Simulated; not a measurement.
Method: DFT PBE, scalar-relativistic, plane waves, PAW. Settings: cutoff 420 eV, Γ-centred meshes spaced at most about 0.3 Å⁻¹ (2π included), Gaussian smearing. No spin polarisation.

Temperature and zero-point effects are left out.

Question: Which of these relaxed structures of HfSn3Se8 is the lowest in energy?
A.

```
CELL_PARAMETERS angstrom
7.71333 0.00000 0.00000
-3.85666 6.67994 0.00000
0.00000 0.00000 6.98727
ATOMIC_POSITIONS crystal
Hf 0.00000 0.00000 0.00000
Sn 0.50000 0.50000 0.00000
Sn 0.50000 0.00000 0.00000
Sn 0.00000 0.50000 0.00000
Se 0.83607 0.67213 0.77103
Se 0.83607 0.16393 0.77103
Se 0.33333 0.66667 0.77364
Se 0.32787 0.16393 0.77103
Se 0.67213 0.83607 0.22897
Se 0.66667 0.33333 0.22636
Se 0.16393 0.83607 0.22897
Se 0.16393 0.32787 0.22897
```

B.

```
CELL_PARAMETERS angstrom
3.84656 0.00000 0.00000
-1.92328 3.33122 0.00000
0.00000 0.00000 28.02344
ATOMIC_POSITIONS crystal
Hf 0.00000 0.00000 0.50000
Sn 0.00000 0.00000 0.00000
Sn 0.00000 0.00000 0.25003
Sn 0.00000 0.00000 0.74997
Se 0.66667 0.33333 0.19281
Se 0.66667 0.33333 0.44490
Se 0.66667 0.33333 0.69275
Se 0.66667 0.33333 0.94278
Se 0.33333 0.66667 0.05722
Se 0.33333 0.66667 0.30725
Se 0.33333 0.66667 0.55510
Se 0.33333 0.66667 0.80719
```

C.

```
CELL_PARAMETERS angstrom
7.84342 -1.92070 0.00000
7.84342 1.92070 0.00000
-5.94506 0.00000 12.02297
ATOMIC_POSITIONS crystal
Hf 0.00000 0.00000 0.00000
Sn 0.50337 0.50337 0.75253
Sn 0.00000 0.00000 0.50000
Sn 0.49663 0.49663 0.24747
Se 0.88528 0.88528 0.10487
Se 0.38861 0.38861 0.86261
Se 0.88885 0.88885 0.61180
Se 0.38528 0.38528 0.35919
Se 0.11472 0.11472 0.89513
Se 0.61472 0.61472 0.64080
Se 0.11115 0.11115 0.38820
Se 0.61138 0.61138 0.13739
```

Answer: B. The next of these, C, lies 26 meV/atom higher. Forms: B P-3m1; C C2/m; A P-3m1. Counting Se atoms around Hf and Sn (those within 1.25 times the shortest such distance or 1.15 times the sum of covalent radii, 1.27 where that leaves under three): B has Hf 6, Sn 6; C has Hf 6, Sn 6; A has Hf 6, Sn 6. All come from invented guesses. Shaken at random and relaxed again, A came back. Shaken at random and relaxed again, B came back.

Weakly bound directions are ill-defined at this level, which has no dispersion term (P-3m1 at 29.9 Å³/atom, C2/m, P-3m1 at 30.0 Å³/atom), and this can change margins and order among such cells. These runs have no spin–orbit coupling, which can matter for Hf. Cells without such a test can be saddle points. Some candidate types were left out of the draw beforehand, so a known form may be missing.
